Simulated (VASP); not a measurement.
Here is a VASP 6.6.1 calculation.

INCAR

```
SYSTEM = MoS2
PREC = Accurate ; ENCUT = 520
EDIFF = 1E-6 ; ISMEAR = -1
SIGMA = 0.02 ; LREAL = .FALSE.
LASPH = .TRUE. ; NELM = 60
ALGO = Fast ; ISIF = 2
LWAVE = .FALSE. ; LCHARG = .TRUE.
GGA = CA ; LELF = .TRUE.
LVHAR = .TRUE. ; NBANDS = 35
```

Contents of KPOINTS:

```
Automatic mesh
0
G
  30 30 1
  0 0 0
```

POSCAR

```
MoS2
1.0
    3.1600000000      0.0000000000      0.0000000000
   -1.5800000000      2.7366402760      0.0000000000
    0.0000000000      0.0000000000     30.0000000000
Mo S
2 4
Direct
    0.3333333333      0.6666666667      0.3975000000
    0.6666666667      0.3333333333      0.6025000000
    0.6666666667      0.3333333333      0.4496666667
    0.6666666667      0.3333333333      0.3453333333
    0.3333333333      0.6666666667      0.6546666667
    0.3333333333      0.6666666667      0.5503333333
```

Potentials or basis: VASP PAW LDA potentials, release 64 (Mo_sv, S).

Command:

```sh
$ cat potpaw_LDA.64/Mo_sv/POTCAR potpaw_LDA.64/S/POTCAR > POTCAR
$ mpirun -np 1 vasp_std > vasp.out
```

(1) What does it give for the largest force?

(2) Predict the band gap on the k mesh.

## Answers

(1) 0.485 eV/Å.

(2) 1.23 eV, indirect (least direct gap 1.72 eV).

Time and hardware: the LDA single point behind this (6 atoms in its input) took 12 min on one MPI rank of AMD EPYC 9R45 (Zen 5). The host was shared with other jobs.
